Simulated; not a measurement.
## Al2GaN3: balancing the decomposition

Theory: DFT PBE, scalar-relativistic, plane waves, PAW. All cells share a 420 eV cutoff and Γ-centred k meshes spaced at most about 0.3 Å⁻¹ (2π included). No spin polarisation.

The zero of energy is the elements' standard structures at the same level (N₂ as a molecule); no fitted shifts are applied.

Temperature and zero-point effects are left out.

A trial structure of Al2GaN3 (reached from: Al and Ga ordered on zinc blende sites; relaxed: space group P3m1 (No. 156), a = 3.148 Å, c = 7.711 Å) has a formation energy of -1.038 eV/atom. At its composition the lowest mixture among the elements and 8 reference phases computed alike (others may be missing) consists of these:

| phase | source | ΔE_f (eV/atom) |
| --- | --- | --- |
| AlN (P6_3mc) | COD | -1.368 |
| GaN (P6_3mc) | Materials Project | -0.443 |

Question: Write the balanced decomposition and find its energy per atom, per formula unit and per mole of formula units.

Answer: Balancing Al, Ga and N gives Al2GaN3 → 2 AlN + GaN. The left side holds 6 atoms, and the products take 4/6 (AlN) and 2/6 (GaN) of them. The mixture therefore lies at 4/6 × (-1.368) + 2/6 × (-0.443) = -1.060 eV/atom. The reaction energy is -1.060 − (-1.038) = -0.022 eV/atom. Times 6 atoms that is -0.132 eV per Al2GaN3, and times 96.485 it is -13 kJ per mole of Al2GaN3. Decomposition is downhill, so the trial structure is unstable against this mixture. A margin this small is within the errors of the functional.
